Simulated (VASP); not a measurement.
**From VASP inputs to the unnamed code: LiBr (strained rocksalt)**

INCAR

```
IBRION = -1
ENCUT = 520
SIGMA = 0.01
NSW = 0
NBANDS = 12
ISMEAR = 0
ALGO = Normal
EDIFF = 1E-7
LCHARG = .FALSE.
LWAVE = .FALSE.
METAGGA = R2SCAN
LREAL = .FALSE.
NELM = 120
ISIF = 2
LASPH = .TRUE.
PREC = Accurate
```

KPOINTS

```
KPOINTS created by Atomic Simulation Environment
0
Gamma
8 8 8
0 0 0
```

KPOINTS_OPT

```
special points
6
Reciprocal
0.0000000000 0.0000000000 0.0000000000 1
0.5000000000 0.0000000000 0.5000000000 1
0.6250000000 0.2500000000 0.6250000000 1
0.3750000000 0.3750000000 0.7500000000 1
0.5000000000 0.5000000000 0.5000000000 1
0.5000000000 0.2500000000 0.7500000000 1
```

POSCAR

```
Li Br
 1.0000000000000000
     0.0000000000000000    2.7395650468000001    2.6710759205999999
     2.7395650468000001    0.0000000000000000    2.6710759205999999
     2.7395650468000001    2.7395650468000001    0.0000000000000000
 Li  Br
   1   1
Cartesian
  0.0000000000000000  0.0000000000000000  0.0000000000000000
  2.7395650468000001  2.7395650468000001  2.6710759205999994
```

VASP ran with the recommended PBE PAW datasets (10 valence electrons in the cell).

Problem. Translate these files to an unnamed-code input.

Solution. 

```yaml
crystal:
  lattice:
    - [0.0, 2.7395650468, 2.6710759206]
    - [2.7395650468, 0.0, 2.6710759206]
    - [2.7395650468, 2.7395650468, 0.0]
  atoms:
    - { symbol: Li, position: [0.0, 0.0, 0.0] }
    - { symbol: Br, position: [0.5, 0.5, 0.5] }
kpoints:
  mp_grid: { grid: [8, 8, 8] }
  band_path:
    path:
      - [0.0, 0.0, 0.0]
      - [0.5, 0.0, 0.5]
      - [0.625, 0.25, 0.625]
      - [0.375, 0.375, 0.75]
      - [0.5, 0.5, 0.5]
      - [0.5, 0.25, 0.75]
    npoints: 1
hamiltonian:
  xc: r2scan
scf:
  occupations: { method: fixed }
  n_extra_bands: 4
output:
  forces: true
  stress: true
  eigenvalues: true
  write_density: true
  write_potential: true
  elf: true
  volumetric_format: npy
```

Other inputs would serve too.

|  | VASP | unnamed code |
| --- | --- | --- |
| gap between bands v and c | 6.03 eV | 5.98 eV |
| least direct gap | 6.03 eV | 5.98 eV |
| pressure | 0.5 GPa | 0.8 GPa |

Each program uses its own PAW datasets. VASP's cell holds 10 valence electrons and the unnamed code's 10. The unnamed code's stress includes a Pulay correction; VASP's doesn't.

The r2SCAN single point behind this (2 atoms in its input) took 2 min of wall time on one MPI rank of Intel Xeon Platinum 8488C. Command: `mpirun -np 1 vasp_std`. The host was shared with other jobs.
